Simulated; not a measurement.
**Two states of EuH3Pt**

```
Pt H Eu
1.0
     3.80304   -0.02910    0.01828
    -0.02910    3.81919   -0.01303
     0.01828   -0.01303    3.82679
Pt H Eu
1 3 1
Direct
  0.03445 0.98573 0.00141
  0.51964 0.01312 0.00624
  0.00194 0.49715 0.00852
  0.99930 0.01262 0.51025
  0.49599 0.50087 0.47412
```

Level: PBE, with U_eff = 6.2 eV on Eu f (atomic projectors); 420 eV; 5×5×5 (shifted by 0, 0, 0.5 steps) mesh; fermi-dirac occupations (width 0.1 eV); the program, fixed geometry.

State A: Eu5 up (collinear spin). State B: no moments (no spin polarisation).

Q: Compare the two self-consistent states.

A: State A is lower by 1671.2 meV an atom at zero smearing; in free energy at this smearing B lies +1663.2 meV an atom from A.

```json
{"state": "A", "free energy (meV/atom)": "0.0", "largest moment in a small sphere (μB)": "6.78", "net moment (μB/cell)": "7.16", "gap on mesh (eV)": "metal", "pressure (GPa)": "2.1", "largest force (eV/Å)": "0.80"}
{"state": "B", "free energy (meV/atom)": "1663.2", "largest moment in a small sphere (μB)": "0.00", "net moment (μB/cell)": "0.00", "gap on mesh (eV)": "metal", "pressure (GPa)": "-1.9", "largest force (eV/Å)": "0.27"}
```

Origin: a cell with some sites substituted, so it need not be a known compound. Caveats: the k mesh is coarse if the cell is a metal; open f shell without moments.

Two timed runs behind this (inputs of 5 atoms) took 48 s of wall time each, on one thread (processor not recorded). The program was a development build.
